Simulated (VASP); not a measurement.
**WSe2 in VASP: one cell, several levels of theory**

Aim: gap, levels, forces and stress of WSe2 built on the CdI2 prototype at fixed geometry. Runs: PBE, LDA, PBEsol. The results are then set beside those of the unnamed code for the same cell. This is a trial cell built on a prototype, not taken from a measured structure, and it needn't be the compound's ground state.

Code: VASP 6.6.1. PAW datasets, plane waves. Note: simulated data, non-magnetic, for a generated structure that need not be the stable one.

**1. The cell**

The cell comes from an earlier relaxation with r2SCAN+rVV10 in another program.

It is trigonal, P-3m1 (No. 164); a = 3.315 Å, c = 6.519 Å in the conventional setting, 20.69 Å³ an atom. Near W stand 6 Se at 2.54 Å; near Se stand 3 W at 2.54 Å.

Coordinates:

```xyz
3
Lattice="3.3153 0.0000 0.0000 -1.6577 2.8712 0.0000 0.0000 0.0000 6.5192" Properties=species:S:1:pos:R:3 pbc="T T T"
W     0.0000    0.0000    0.0000
Se    0.0000    1.9141    1.6765
Se    1.6577    0.9571    4.8427
```

**2. PBE**

The input, INCAR:

```
ENCUT = 520.000000
SIGMA = 0.020000
EDIFF = 1.00e-07
GGA = PE
PREC = Accurate
IBRION = -1
ISIF = 2
ISMEAR = -1
NBANDS = 20
NELM = 120
NSW = 0
LASPH = .TRUE.
LCHARG = .FALSE.
LWAVE = .FALSE.
LREAL = .FALSE.
```

The input, KPOINTS:

```
KPOINTS created by Atomic Simulation Environment
0
Gamma
12 12 4
0 0 0
```

The input, KPOINTS_OPT:

```
special points
8
Reciprocal
0.0000000000 0.0000000000 0.0000000000 1
0.5000000000 0.0000000000 0.0000000000 1
0.3333333333 0.3333333333 0.0000000000 1
0.0000000000 0.0000000000 0.5000000000 1
0.5000000000 0.0000000000 0.5000000000 1
0.3333333333 0.3333333333 0.5000000000 1
0.3333333333 0.3333333333 0.1000000000 1
0.2000000000 0.2000000000 0.5000000000 1
```

The input, POSCAR:

```
W  Se
 1.0000000000000000
     3.3153441671493256    0.0000000000293517   -0.0000000000000000
    -1.6576720836000822    2.8711722710252028   -0.0000000000000000
    -0.0000000000000000   -0.0000000000000000    6.5191987535271920
 W   Se
   1   2
Cartesian
  0.0000000000000000 -0.0000000000000000 -0.0000000000000000
 -0.0000000000169462  1.9141148473599190  1.6765317860890214
  1.6576720835661900  0.9570574236946352  4.8426669674381708
```

The run uses the recommended PBE PAW datasets (26 valence electrons a neutral cell).

On the command line:

```
$ mpirun -np 1 vasp_std
```

Printed to the terminal (iteration lines stand in OSZICAR):

```text
POSCAR found type information on POSCAR W Se
 POSCAR found :  2 types and       3 ions
 LDA part: xc-table for (Slater+PW92), standard interpolation
 POSCAR, INCAR and KPOINTS ok, starting setup
 FFT: planning ... GRIDC
 FFT: planning ... GRID_SOFT
 FFT: planning ... GRID
 WAVECAR not read
 entering main loop
 Start KPOINTS_OPT (optional k-point list driver)
k-point batch [1-8\8]
```

OSZICAR:

```text
N       E                     dE             d eps       ncg     rms          rms(c)
DAV:   1     0.193664708069E+03    0.19366E+03   -0.12698E+04  2768   0.126E+03
DAV:   2    -0.120356822957E+02   -0.20570E+03   -0.19971E+03  3260   0.329E+02
DAV:   3    -0.216911260227E+02   -0.96554E+01   -0.95466E+01  3416   0.656E+01
DAV:   4    -0.218120450293E+02   -0.12092E+00   -0.12083E+00  3204   0.794E+00
DAV:   5    -0.218132734961E+02   -0.12285E-02   -0.12284E-02  3300   0.876E-01    0.199E+01
DAV:   6    -0.210814961406E+02    0.73178E+00   -0.69026E+00  2964   0.150E+01    0.709E+00
DAV:   7    -0.209019847576E+02    0.17951E+00   -0.25482E+00  2904   0.767E+00    0.493E+00
DAV:   8    -0.208108487071E+02    0.91136E-01   -0.42885E-01  3052   0.387E+00    0.715E-01
DAV:   9    -0.208113849685E+02   -0.53626E-03   -0.14191E-02  3112   0.758E-01    0.332E-01
DAV:  10    -0.208113377982E+02    0.47170E-04   -0.19321E-03  3172   0.332E-01    0.460E-02
DAV:  11    -0.208113669643E+02   -0.29166E-04   -0.37642E-04  3196   0.129E-01    0.746E-02
DAV:  12    -0.208113631474E+02    0.38169E-05   -0.42318E-05  3024   0.411E-02    0.328E-02
DAV:  13    -0.208113752410E+02   -0.12094E-04   -0.16339E-05  3060   0.250E-02    0.499E-03
DAV:  14    -0.208113751462E+02    0.94741E-07   -0.73511E-07  3236   0.440E-03
   1 F= -.20811375E+02 E0= -.20810404E+02  d E =-.194309E-02
       N       E                     dE             ncg
DAV:   1     0.197854057394E+04   -0.69634E+04      320
DAV:   2     0.385006352547E+03   -0.15935E+04      376
DAV:   3     0.314353016507E+03   -0.70653E+02      404
DAV:   4     0.313247788471E+03   -0.11052E+01      352
DAV:   5     0.313236162565E+03   -0.11626E-01      388
DAV:   6     0.313235907901E+03   -0.25466E-03      372
DAV:   7     0.313235898978E+03   -0.89230E-05      404
DAV:   8     0.313235898603E+03   -0.37493E-06      328
DAV:   9     0.313235898588E+03   -0.14594E-07      244
```

The lines after F= are the extra pass for the points of KPOINTS_OPT, at fixed density; their E is not a total energy.

Parts of OUTCAR:

```text
k-points           NKPTS =     69   k-points in BZ     NKDIM =     69   number of bands    NBANDS=     20

   NELECT =      26.0000    total number of electrons

   dimension x,y,z NGX =    28 NGY =   28 NGZ =   48
   dimension x,y,z NGXF=    56 NGYF=   56 NGZF=   96

  energy-cutoff  :      520.00
  volume of cell :       62.06
      direct lattice vectors                 reciprocal lattice vectors
     3.315344167  0.000000000  0.000000000     0.301627810  0.174144897  0.000000000
    -1.657672084  2.871172271  0.000000000    -0.000000000  0.348289794  0.000000000
     0.000000000  0.000000000  6.519198754     0.000000000  0.000000000  0.153393084

 k-points in reciprocal lattice and weights: KPOINTS created by Atomic Simulation Env
   0.00000000  0.00000000  0.00000000       0.002
   0.08333333 -0.00000000  0.00000000       0.010
   0.16666667 -0.00000000  0.00000000       0.010
   0.25000000  0.00000000  0.00000000       0.010
   0.33333333  0.00000000  0.00000000       0.010
   0.41666667  0.00000000  0.00000000       0.010
   0.50000000  0.00000000  0.00000000       0.005
   0.08333333  0.08333333  0.00000000       0.010
[... 61 more k-points ...]

 E-fermi :   6.5638

 k-point     1 :       0.0000    0.0000    0.0000
  band No.  band energies     occupation
      1     -68.3045      2.00000
      2     -32.4757      2.00000
      3     -32.4757      2.00000
      4     -32.4596      2.00000
      5      -9.0782      2.00000
      6      -7.6115      2.00000
      7      -0.9318      2.00000
      8       2.9595      2.00000
      9       2.9595      2.00000
     10       4.6859      2.00000
     11       5.0132      2.00000
     12       5.7977      2.00000
     13       5.7977      2.00000
     14       6.6489      0.02799
     15       6.6489      0.02799
     16       9.8874      0.00000
     17       9.8874      0.00000
     18      11.1527      0.00000
     19      12.1158      0.00000
     20      15.8729      0.00000

 k-point     2 :       0.0833   -0.0000    0.0000
  band No.  band energies     occupation
      1     -68.3038      2.00000
      2     -32.4902      2.00000
      3     -32.4791      2.00000
      4     -32.4568      2.00000
      5      -8.9713      2.00000
      6      -7.5731      2.00000
      7      -0.7897      2.00000
      8       2.6365      2.00000
      9       3.0162      2.00000
     10       4.7373      2.00000
     11       4.9463      2.00000
     12       5.3374      2.00000
     13       5.4240      2.00000
     14       6.6065      0.21154
     15       6.9681      0.00000
     16       9.5103      0.00000
     17       9.8476      0.00000
     18      11.6807      0.00000
     19      12.7826      0.00000
     20      15.4446      0.00000

 k-point     3 :       0.1667   -0.0000    0.0000
  band No.  band energies     occupation
      1     -68.3021      2.00000
      2     -32.5296      2.00000
      3     -32.4884      2.00000
      4     -32.4492      2.00000
      5      -8.6638      2.00000
      6      -7.4640      2.00000
      7      -0.3825      2.00000
      8       2.0459      2.00000
      9       3.1288      2.00000
     10       3.5854      2.00000
     11       4.8785      2.00000
     12       4.9256      2.00000
     13       5.1233      2.00000
     14       6.5856      0.50429
     15       7.3120      0.00000
     16       9.2764      0.00000
     17       9.8560      0.00000
     18      12.5282      0.00000
     19      13.6967      0.00000
     20      15.3079      0.00000

 k-point     4 :       0.2500    0.0000    0.0000
  band No.  band energies     occupation
      1     -68.2998      2.00000
      2     -32.5830      2.00000
      3     -32.5011      2.00000
      4     -32.4389      2.00000
      5      -8.1987      2.00000
      6      -7.3020      2.00000
      7       0.2032      2.00000
      8       1.5450      2.00000
      9       2.1024      2.00000
     10       3.1347      2.00000
     11       4.3657      2.00000
     12       4.6806      2.00000
     13       4.8913      2.00000
     14       6.8228      0.00000
     15       7.4628      0.00000
     16       9.7199      0.00000
     17      10.0187      0.00000
     18      12.5856      0.00000
     19      13.5308      0.00000
     20      14.5013      0.00000

 k-point     5 :       0.3333    0.0000    0.0000
  band No.  band energies     occupation
      1     -68.2975      2.00000
      2     -32.6359      2.00000
      3     -32.5138      2.00000
      4     -32.4285      2.00000
      5      -7.6720      2.00000
      6      -7.1054      2.00000
      7       0.3947      2.00000
      8       1.0447      2.00000
      9       1.4685      2.00000
     10       2.9744      2.00000
     11       3.5091      2.00000
     12       4.7020      2.00000
     13       4.7207      2.00000
     14       7.3769      0.00000
     15       7.5940      0.00000
     16      10.2224      0.00000
     17      10.2473      0.00000
     18      11.8755      0.00000
     19      12.8148      0.00000
     20      13.9045      0.00000

 k-point     6 :       0.4167    0.0000    0.0000
  band No.  band energies     occupation
      1     -68.2958      2.00000
      2     -32.6743      2.00000
      3     -32.5230      2.00000
      4     -32.4209      2.00000
      5      -7.2841      2.00000
      6      -6.8662      2.00000
      7      -0.4423      2.00000
      8       1.0588      2.00000
      9       1.7209      2.00000
     10       2.8043      2.00000
     11       2.9336      2.00000
     12       4.6086      2.00000
     13       4.7755      2.00000
     14       7.7892      0.00000
     15       8.0292      0.00000
     16       9.8313      0.00000
     17      10.3591      0.00000
     18      11.7562      0.00000
     19      12.2944      0.00000
     20      13.8493      0.00000

[... the tables of k-points 7 to 69 left out ...]

  Total        0.9636054      0.9636054      2.0362302      0.0000000      0.0000000     -0.0000000
  in kB       24.8787006     24.8787006     52.5721040      0.0000000      0.0000000     -0.0000000
  external PRESSURE =      34.1098351 kB  Pullay stress =       0.0000000 kB

 POSITION                                       TOTAL-FORCE (eV/Angst)
 -----------------------------------------------------------------------------------
      0.00000      0.00000      0.00000        -0.000000     -0.000000     -0.000000
     -0.00000      1.91411      1.67653         0.000000      0.000000      0.383940
      1.65767      0.95706      4.84267        -0.000000     -0.000000     -0.383940
 -----------------------------------------------------------------------------------
    total drift:                               -0.000000     -0.000000     -0.000000

  FREE ENERGIE OF THE ION-ELECTRON SYSTEM (eV)
  ---------------------------------------------------
  free  energy   TOTEN  =       -20.8113751462 eV

  energy  without entropy=      -20.8094320549  energy(sigma->0) =      -20.81040360
```

Hardware: 1 MPI rank of Intel Xeon Platinum 8488C, shared host.

The levels at the points of KPOINTS_OPT are read from vasprun.xml.

Levels at the named points, in eV from the top of band v (v: the last filled band by count, c: the next):

| point | v−1 | v | c | c+1 |
| --- | --- | --- | --- | --- |
| Γ | -1.50 | -1.50 | -0.65 | -0.65 |
| M | -2.73 | -2.49 | 0.60 | 1.07 |
| K | -4.60 | 0.00 | 0.11 | 0.11 |
| A | -1.51 | -1.17 | -0.77 | -0.77 |
| L | -3.16 | -2.24 | 0.60 | 1.21 |
| H | -4.72 | -0.56 | -0.56 | 0.00 |

With PBE the last filled band overlaps the next by 0.95 eV, so there is no gap. The pressure is 3.41 GPa, and the largest force is 0.384 eV/Å, on atom 2 (Se).

**3. LDA at this geometry**

INCAR: that of step 2 with these lines changed.

```diff
@@ -3,3 +3,3 @@
 EDIFF = 1.00e-07
-GGA = PE
+GGA = CA
 PREC = Accurate
```

KPOINTS is that of step 2.

KPOINTS_OPT is that of step 2.

POSCAR is that of step 2.

Potentials: the recommended LDA PAW datasets, 26 valence electrons in the neutral cell.

On the command line:

```
$ mpirun -np 1 vasp_std
```

Printed to the terminal (iteration lines stand in OSZICAR):

```text
POSCAR found type information on POSCAR W Se
 POSCAR found :  2 types and       3 ions
 LDA part: xc-table for (Slater(with rela. corr.)+CA(PZ))
 , standard interpolation
 POSCAR, INCAR and KPOINTS ok, starting setup
 FFT: planning ... GRIDC
 FFT: planning ... GRID_SOFT
 FFT: planning ... GRID
 WAVECAR not read
 entering main loop
 Start KPOINTS_OPT (optional k-point list driver)
k-point batch [1-8\8]
```

OSZICAR:

```text
N       E                     dE             d eps       ncg     rms          rms(c)
DAV:   1     0.190550324738E+03    0.19055E+03   -0.12684E+04  2768   0.126E+03
DAV:   2    -0.146988358609E+02   -0.20525E+03   -0.19933E+03  3268   0.328E+02
DAV:   3    -0.243687231350E+02   -0.96699E+01   -0.95638E+01  3448   0.655E+01
DAV:   4    -0.244899399029E+02   -0.12122E+00   -0.12114E+00  3188   0.791E+00
DAV:   5    -0.244911672506E+02   -0.12273E-02   -0.12273E-02  3320   0.870E-01    0.202E+01
DAV:   6    -0.237294249854E+02    0.76174E+00   -0.69738E+00  2952   0.149E+01    0.712E+00
DAV:   7    -0.235419665247E+02    0.18746E+00   -0.27136E+00  2916   0.796E+00    0.497E+00
DAV:   8    -0.234357708400E+02    0.10620E+00   -0.47190E-01  3052   0.388E+00    0.738E-01
DAV:   9    -0.234352488222E+02    0.52202E-03   -0.15321E-02  3088   0.772E-01    0.301E-01
DAV:  10    -0.234349141640E+02    0.33466E-03   -0.19429E-03  3068   0.337E-01    0.366E-02
DAV:  11    -0.234349191875E+02   -0.50235E-05   -0.33707E-04  3196   0.117E-01    0.696E-02
DAV:  12    -0.234349125319E+02    0.66556E-05   -0.19165E-05  3132   0.292E-02    0.395E-02
DAV:  13    -0.234349123839E+02    0.14793E-06   -0.89165E-06  3072   0.209E-02    0.387E-03
DAV:  14    -0.234349123325E+02    0.51434E-07   -0.58171E-07  2636   0.435E-03
   1 F= -.23434912E+02 E0= -.23433975E+02  d E =-.187533E-02
       N       E                     dE             ncg
DAV:   1     0.198735012283E+04   -0.69546E+04      320
DAV:   2     0.393702059534E+03   -0.15936E+04      384
DAV:   3     0.325258304805E+03   -0.68444E+02      404
DAV:   4     0.324240664307E+03   -0.10176E+01      352
DAV:   5     0.324229947145E+03   -0.10717E-01      388
DAV:   6     0.324229712113E+03   -0.23503E-03      364
DAV:   7     0.324229703896E+03   -0.82171E-05      404
DAV:   8     0.324229703551E+03   -0.34520E-06      328
DAV:   9     0.324229703538E+03   -0.12805E-07      240
```

OUTCAR, selected sections:

```text
k-points           NKPTS =     69   k-points in BZ     NKDIM =     69   number of bands    NBANDS=     20

   NELECT =      26.0000    total number of electrons

   dimension x,y,z NGX =    28 NGY =   28 NGZ =   48
   dimension x,y,z NGXF=    56 NGYF=   56 NGZF=   96

  energy-cutoff  :      520.00
  volume of cell :       62.06
      direct lattice vectors                 reciprocal lattice vectors
     3.315344167  0.000000000  0.000000000     0.301627810  0.174144897  0.000000000
    -1.657672084  2.871172271  0.000000000    -0.000000000  0.348289794  0.000000000
     0.000000000  0.000000000  6.519198754     0.000000000  0.000000000  0.153393084

 k-points in reciprocal lattice and weights: KPOINTS created by Atomic Simulation Env
   0.00000000  0.00000000  0.00000000       0.002
   0.08333333 -0.00000000  0.00000000       0.010
   0.16666667 -0.00000000  0.00000000       0.010
   0.25000000  0.00000000  0.00000000       0.010
   0.33333333  0.00000000  0.00000000       0.010
   0.41666667  0.00000000  0.00000000       0.010
   0.50000000  0.00000000  0.00000000       0.005
   0.08333333  0.08333333  0.00000000       0.010
[... 61 more k-points ...]

 E-fermi :   6.5064

 k-point     1 :       0.0000    0.0000    0.0000
  band No.  band energies     occupation
      1     -67.8911      2.00000
      2     -32.3110      2.00000
      3     -32.3110      2.00000
      4     -32.3091      2.00000
      5      -9.0947      2.00000
      6      -7.6292      2.00000
      7      -0.9495      2.00000
      8       2.9192      2.00000
      9       2.9192      2.00000
     10       4.6960      2.00000
     11       4.9428      2.00000
     12       5.7393      2.00000
     13       5.7393      2.00000
     14       6.6333      0.00351
     15       6.6333      0.00351
     16       9.8369      0.00000
     17       9.8369      0.00000
     18      10.9662      0.00000
     19      12.0763      0.00000
     20      15.8659      0.00000

 k-point     2 :       0.0833   -0.0000    0.0000
  band No.  band energies     occupation
      1     -67.8904      2.00000
      2     -32.3258      2.00000
      3     -32.3144      2.00000
      4     -32.3063      2.00000
      5      -8.9880      2.00000
      6      -7.5913      2.00000
      7      -0.8064      2.00000
      8       2.6002      2.00000
      9       2.9770      2.00000
     10       4.7304      2.00000
     11       4.9066      2.00000
     12       5.2901      2.00000
     13       5.3791      2.00000
     14       6.5569      0.14852
     15       6.9384      0.00000
     16       9.4458      0.00000
     17       9.7970      0.00000
     18      11.5114      0.00000
     19      12.7494      0.00000
     20      15.4124      0.00000

 k-point     3 :       0.1667   -0.0000    0.0000
  band No.  band energies     occupation
      1     -67.8887      2.00000
      2     -32.3662      2.00000
      3     -32.3240      2.00000
      4     -32.2985      2.00000
      5      -8.6808      2.00000
      6      -7.4839      2.00000
      7      -0.3965      2.00000
      8       2.0162      2.00000
      9       3.0921      2.00000
     10       3.5588      2.00000
     11       4.8841      2.00000
     12       4.8906      2.00000
     13       5.0709      2.00000
     14       6.5115      0.87364
     15       7.2703      0.00000
     16       9.1945      0.00000
     17       9.8051      0.00000
     18      12.3931      0.00000
     19      13.6556      0.00000
     20      15.2563      0.00000

 k-point     4 :       0.2500    0.0000    0.0000
  band No.  band energies     occupation
      1     -67.8863      2.00000
      2     -32.4208      2.00000
      3     -32.3370      2.00000
      4     -32.2879      2.00000
      5      -8.2166      2.00000
      6      -7.3243      2.00000
      7       0.1926      2.00000
      8       1.5251      2.00000
      9       2.0749      2.00000
     10       3.1007      2.00000
     11       4.3693      2.00000
     12       4.6547      2.00000
     13       4.8465      2.00000
     14       6.7371      0.00002
     15       7.4096      0.00000
     16       9.6354      0.00000
     17       9.9673      0.00000
     18      12.4999      0.00000
     19      13.4773      0.00000
     20      14.3468      0.00000

 k-point     5 :       0.3333    0.0000    0.0000
  band No.  band energies     occupation
      1     -67.8839      2.00000
      2     -32.4749      2.00000
      3     -32.3499      2.00000
      4     -32.2772      2.00000
      5      -7.6921      2.00000
      6      -7.1294      2.00000
      7       0.3849      2.00000
      8       1.0082      2.00000
      9       1.4733      2.00000
     10       2.9421      2.00000
     11       3.4994      2.00000
     12       4.6852      2.00000
     13       4.6859      2.00000
     14       7.2893      0.00000
     15       7.5288      0.00000
     16      10.1625      0.00000
     17      10.1706      0.00000
     18      11.7875      0.00000
     19      12.7704      0.00000
     20      13.7781      0.00000

 k-point     6 :       0.4167    0.0000    0.0000
  band No.  band energies     occupation
      1     -67.8822      2.00000
      2     -32.5142      2.00000
      3     -32.3594      2.00000
      4     -32.2694      2.00000
      5      -7.3096      2.00000
      6      -6.8883      2.00000
      7      -0.4591      2.00000
      8       1.0393      2.00000
      9       1.7229      2.00000
     10       2.7729      2.00000
     11       2.9289      2.00000
     12       4.5755      2.00000
     13       4.7664      2.00000
     14       7.7146      0.00000
     15       7.9397      0.00000
     16       9.7347      0.00000
     17      10.3071      0.00000
     18      11.6980      0.00000
     19      12.2156      0.00000
     20      13.7506      0.00000

[... the tables of k-points 7 to 69 left out ...]

  Total       -1.7656913     -1.7656913     -0.7467897      0.0000000      0.0000000     -0.0000000
  in kB      -45.5872359    -45.5872359    -19.2808777      0.0000000      0.0000000     -0.0000000
  external PRESSURE =     -36.8184499 kB  Pullay stress =       0.0000000 kB

 POSITION                                       TOTAL-FORCE (eV/Angst)
 -----------------------------------------------------------------------------------
      0.00000      0.00000      0.00000        -0.000000      0.000000      0.000000
     -0.00000      1.91411      1.67653         0.000000     -0.000000     -0.069397
      1.65767      0.95706      4.84267        -0.000000      0.000000      0.069397
 -----------------------------------------------------------------------------------
    total drift:                               -0.000000     -0.000000     -0.000000

  FREE ENERGIE OF THE ION-ELECTRON SYSTEM (eV)
  ---------------------------------------------------
  free  energy   TOTEN  =       -23.4349123325 eV

  energy  without entropy=      -23.4330370032  energy(sigma->0) =      -23.43397467
```

Hardware: 1 MPI rank of Intel Xeon Platinum 8488C, shared host.

The levels at the points of KPOINTS_OPT are read from vasprun.xml.

Band energies at the special points (eV, zero at the top of v, the last band that the electrons fill by count):

| point | v−1 | v | c | c+1 |
| --- | --- | --- | --- | --- |
| Γ | -1.48 | -1.48 | -0.59 | -0.59 |
| M | -2.69 | -2.43 | 0.59 | 1.05 |
| K | -4.52 | 0.00 | 0.13 | 0.13 |
| A | -1.49 | -1.14 | -0.72 | -0.72 |
| L | -3.14 | -2.17 | 0.59 | 1.20 |
| H | -4.65 | -0.56 | -0.56 | 0.00 |

LDA: no gap; the band counted as the lowest empty one dips 0.95 eV below the top of the last filled one. The pressure is -3.68 GPa, and the largest force is 0.069 eV/Å, on atom 2 (Se).

[end of part 1 of 2]

Wall times with 3 atoms in the input: LDA single point, 78 s; PBE single point, 91 s; PBEsol single point, 1.8 min. They ran on one MPI rank of Intel Xeon Platinum 8488C. Each time covers all that its run computed. The machines were shared, so the times are rough.
